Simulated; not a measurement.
## Cu started on an In site in zincblende InAs, 64 atoms, charge 0

Computed with DFT, PBEsol, PAW, plane waves.

Command:

```sh
dft run in.yaml --threads 8 --pin off --max-ram 118750MiB --runs-dir r --events-out ev --progress --plain --backend cuda --devices 0, --max-vram 170GiB
```

The input less its lattice and atoms:

```yaml
crystal:
  symmetry: { detect: false }
kpoints:
  mp_grid: { grid: [1, 1, 1], shift: [0.25, 0.25, 0.25] }
hamiltonian:
  xc: pbesol
scf:
  occupations: { method: fermi_dirac, width: 0.01 }
relax:
  f_tol: 0.03
  max_steps: 80
  escape_saddle: false
  adjacent_minimum: "off"
output:
  forces: true
  eigenvalues: true
  populations: true
```

Start:

```xyz
64
Lattice="12.1747 0.0000 0.0000 0.0000 12.1747 0.0000 0.0000 0.0000 12.1747" Properties=species:S:1:pos:R:3 pbc="T T T"
In   12.1591   12.1464    0.0312
In    0.0277    0.0046    6.0913
In   12.1592    6.1266    0.0054
In    0.0090    6.0415    6.0615
In    6.0584   12.1571   12.1691
In    6.0966    0.0377    6.0847
In    6.0911    6.0670   12.1568
In    3.0375    3.0511    0.0233
In    3.0545    3.0666    6.0522
In    3.0437    9.1169   12.1602
In    3.0528    9.1448    6.0497
In    9.1144    3.0403    0.0066
In    9.1272    3.0753    6.1138
In    9.0919    9.1209   12.1674
In    9.1572    9.1578    6.0559
In    3.0547    0.0164    3.0353
In    3.0191   12.1356    9.1581
In    3.0276    6.1082    3.0504
In    3.0588    6.0888    9.1210
In    9.1160   12.1609    2.9951
In    9.1014   12.1698    9.1321
In    9.1254    6.1121    3.0326
In    9.1227    6.0899    9.1031
In    0.0229    3.0769    3.0495
In    0.0147    3.0433    9.1147
In   12.1552    9.1238    3.0524
In    0.0192    9.1079    9.1253
In    6.1072    3.0528    3.0500
In    6.0538    3.0222    9.1379
In    6.0822    9.1407    3.0286
In    6.0576    9.1325    9.1560
Cu    6.0837    6.0834    6.0840
As    1.5478    1.5065    1.5166
As    1.5311    1.5507    7.6007
As    1.5271    7.6150    1.5448
As    1.4989    7.5665    7.6014
As    7.5871    1.4959    1.4953
As    7.6155    1.4871    7.5888
As    7.6069    7.5972    1.5269
As    7.6303    7.6343    7.6012
As    4.5595    4.5531    1.5125
As    4.5770    4.5739    7.6075
As    4.6027   10.6107    1.5293
As    4.5405   10.6143    7.6017
As   10.6499    4.6079    1.5100
As   10.6218    4.5331    7.6145
As   10.6738   10.6737    1.5365
As   10.6825   10.6707    7.6168
As    4.5811    1.5521    4.5851
As    4.5813    1.5054   10.6395
As    4.5683    7.5988    4.5668
As    4.5622    7.6053   10.6605
As   10.6650    1.5221    4.5639
As   10.6557    1.4941   10.6819
As   10.6859    7.5853    4.5679
As   10.6188    7.6116   10.6701
As    1.4963    4.5960    4.5790
As    1.5142    4.5706   10.6501
As    1.5023   10.6418    4.5804
As    1.4852   10.6362   10.6501
As    7.6134    4.5628    4.5516
As    7.5895    4.5106   10.6439
As    7.6033   10.6541    4.5671
As    7.6059   10.6416   10.6553
```

Steps:

```tsv
step	energy less the first (eV)	largest force component (eV/Å)
start	0.000	0.849
1	-0.945	0.355
2	-1.078	0.119
3	-1.092	0.034
4	-1.093	0.005
```

A structure on the way, about -0.95 eV from the start:

```
In Cu As
1.0
    12.17468    0.00000    0.00000
     0.00000   12.17468    0.00000
     0.00000    0.00000   12.17468
In Cu As
31 1 32
Direct
  0.99913 0.99941 0.00116
  0.00062 0.00165 0.50144
  0.99957 0.50306 0.99975
  0.99916 0.49769 0.50048
  0.49953 0.99911 0.99934
  0.49931 0.99989 0.50056
  0.50031 0.49798 0.99928
  0.25043 0.25061 0.99970
  0.25298 0.25352 0.50191
  0.24980 0.74936 0.00013
  0.25203 0.74718 0.49742
  0.74983 0.24985 0.00043
  0.74807 0.25213 0.49857
  0.74902 0.75011 0.99969
  0.74913 0.74912 0.50315
  0.25147 0.99984 0.25099
  0.24885 0.99895 0.74973
  0.25274 0.50333 0.25210
  0.25265 0.49846 0.74719
  0.74920 0.00095 0.24967
  0.75024 0.99897 0.75039
  0.74810 0.49974 0.25224
  0.74580 0.50350 0.74657
  0.99969 0.25072 0.25009
  0.00044 0.24906 0.75034
  0.99978 0.74939 0.25086
  0.99887 0.74792 0.74899
  0.50299 0.25252 0.25169
  0.49706 0.25041 0.74734
  0.49831 0.74789 0.25274
  0.50258 0.74713 0.74708
  0.50117 0.50105 0.50083
  0.12499 0.12463 0.12499
  0.12683 0.12528 0.62457
  0.12469 0.62533 0.12481
  0.12556 0.62375 0.62338
  0.62350 0.12429 0.12413
  0.62487 0.12514 0.62539
  0.62379 0.62439 0.12512
  0.61666 0.61814 0.61570
  0.37443 0.37508 0.12642
  0.38355 0.38177 0.61657
  0.37391 0.87446 0.12500
  0.37433 0.87423 0.62436
  0.87502 0.37447 0.12457
  0.87404 0.37433 0.62591
  0.87362 0.87277 0.12524
  0.87625 0.87560 0.62471
  0.37523 0.12593 0.37452
  0.37263 0.12356 0.87514
  0.38326 0.61615 0.38201
  0.37508 0.62389 0.87448
  0.87447 0.12487 0.37358
  0.87504 0.12459 0.87495
  0.87418 0.62435 0.37570
  0.87381 0.62424 0.87434
  0.12641 0.37511 0.37416
  0.12440 0.37522 0.87558
  0.12518 0.87572 0.37402
  0.12367 0.87328 0.87559
  0.61774 0.38215 0.38183
  0.62502 0.37373 0.87255
  0.62490 0.87460 0.37438
  0.62332 0.87484 0.87493
```

End:

```xyz
64
Lattice="12.1747 0.0000 0.0000 0.0000 12.1747 0.0000 0.0000 0.0000 12.1747" Properties=species:S:1:pos:R:3 pbc="T T T"
In    0.0030    0.0026    0.0041
In   12.1735   12.1734    6.1012
In   12.1736    6.1005   12.1737
In   12.1727    6.0789    6.0799
In    6.1013   12.1734   12.1739
In    6.0805   12.1716    6.0804
In    6.0804    6.0788   12.1729
In    3.0555    3.0564    0.0068
In    3.0977    3.0968    6.1331
In    3.0505    9.1281   12.1732
In    3.0957    9.0801    6.0602
In    9.1287    3.0515   12.1736
In    9.0789    3.0947    6.0625
In    9.1266    9.1265   12.1655
In    9.0633    9.0639    6.1364
In    3.0553    0.0057    3.0562
In    3.0503   12.1735    9.1288
In    3.0970    6.1325    3.0975
In    3.0966    6.0620    9.0785
In    9.1273   12.1731    3.0508
In    9.1276   12.1651    9.1281
In    9.0778    6.0621    3.0968
In    9.0625    6.1357    9.0627
In    0.0056    3.0557    3.0569
In   12.1734    3.0503    9.1288
In   12.1725    9.1271    3.0501
In   12.1671    9.1255    9.1267
In    6.1316    3.0955    3.0974
In    6.0612    3.0939    9.0800
In    6.0598    9.0788    3.0952
In    6.1362    9.0623    9.0627
Cu    6.0679    6.0673    6.0676
As    1.5225    1.5223    1.5235
As    1.5329    1.5333    7.6020
As    1.5332    7.6007    1.5333
As    1.5266    7.6008    7.6000
As    7.6023    1.5334    1.5326
As    7.6019    1.5238    7.6022
As    7.6010    7.6011    1.5259
As    7.4335    7.4319    7.4324
As    4.5682    4.5670    1.5429
As    4.7018    4.6987    7.4697
As    4.5694   10.6389    1.5327
As    4.5681   10.6320    7.6062
As   10.6389    4.5701    1.5342
As   10.6328    4.5675    7.6056
As   10.6451   10.6456    1.5182
As   10.6299   10.6282    7.5901
As    4.5675    1.5409    4.5683
As    4.5691    1.5324   10.6403
As    4.7006    7.4684    4.7003
As    4.5689    7.6050   10.6331
As   10.6389    1.5321    4.5699
As   10.6464    1.5171   10.6472
As   10.6327    7.6048    4.5692
As   10.6289    7.5882   10.6289
As    1.5428    4.5669    4.5680
As    1.5337    4.5696   10.6385
As    1.5319   10.6384    4.5691
As    1.5181   10.6454   10.6459
As    7.4690    4.6981    4.7005
As    7.6052    4.5674   10.6327
As    7.6051   10.6317    4.5681
As    7.5890   10.6281   10.6292
```

Self-consistency was reached.

Time: 7.2 s of wall time on one NVIDIA GB200 with 8 processor threads, on a host shared with other runs; peak host memory 2.2 GiB.

(1) How much energy did the relaxation gain, and which atom moved most?

The run had no spin, and a state with a moment may lie lower. The one k point has no symmetry partners, which can distort the end along one axis.

Answers

(1) 1.09 eV in 4 steps, from a start with small random displacements; atom 40 (As) moved 0.33 Å, the median atom 0.04 Å (drift of the whole cell removed).
